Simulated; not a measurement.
## Notes on CaTlSnH

```xyz
4
Lattice="2.2844 3.9039 -0.0539 -2.2669 3.8938 -0.0226 -0.0355 -0.0500 5.1458" Properties=species:S:1:pos:R:3 pbc="T T T"
H    -0.0183    5.1659    4.9109
Sn    0.0497    2.5657    2.2722
Tl   -0.0728    5.1939    3.1624
Ca   -2.2393    3.8780    5.1053
```

The numbers come from plane-wave PAW DFT: r2SCAN, no spin polarisation, 500 eV, 5×5×4 (shifted by 0.5, 0.5, 0 steps) k points, fermi-dirac occupations (width 0.1 eV). Nothing was relaxed.

**Question.** Which atom feels the largest force, and which way?

**Answer.** The largest is on Tl3: 1.63 eV/Å, components (1.17, -0.27, -1.10). It makes 130° with the line to a nearest neighbour, H1 at 1.75 Å.

**Question.** Is it stable against the elements?

**Answer.** -0.13 eV an atom against the elements' usual phases (free molecules for gases, crystals otherwise, with no correction for O₂ or N₂), so it is bound against them; other compounds may still compete. Relaxing would lower it.

**Question.** What does the stress say?

**Answer.** The pressure is 4.3 GPa (compression positive), so with the atoms held at these fractions the cell would first expand; the forces are large, so a full relaxation may end otherwise. The principal stresses 1.4, 4.4, 6.9 GPa differ, so its shape would change too.

**Question.** What is the band gap?

**Answer.** The gap on the k mesh is 0.70 eV; the mesh may miss the band edges, so the true gap of this level can be smaller.

**Question.** Describe some of the short contacts.

**Answer.** H–Tl at 1.75 Å: least valence density 0.72 e/Å³ and ELF 0.40 there. Ca–H at 2.57 Å: least valence density 0.10 e/Å³ and ELF 0.08 there, a closed-shell (ionic or weak) contact. Sn–Tl at 2.65 Å: least valence density 0.44 e/Å³ and ELF 0.44 there. Both are smooth PAW fields, read partly inside the augmentation spheres.

Origin: a known structure type with other elements, at an estimated volume, so it need not be a known compound. Caveats: an odd or shifted mesh can miss the band edges, so this level's true gap may be smaller; no spin-orbit coupling, which can shift this gap by tenths of an eV; atoms or cell far from equilibrium.

Run time: the run behind this (4 atoms in its input) needed 63 s (wall time) on one thread (processor not recorded). The program was a development build.
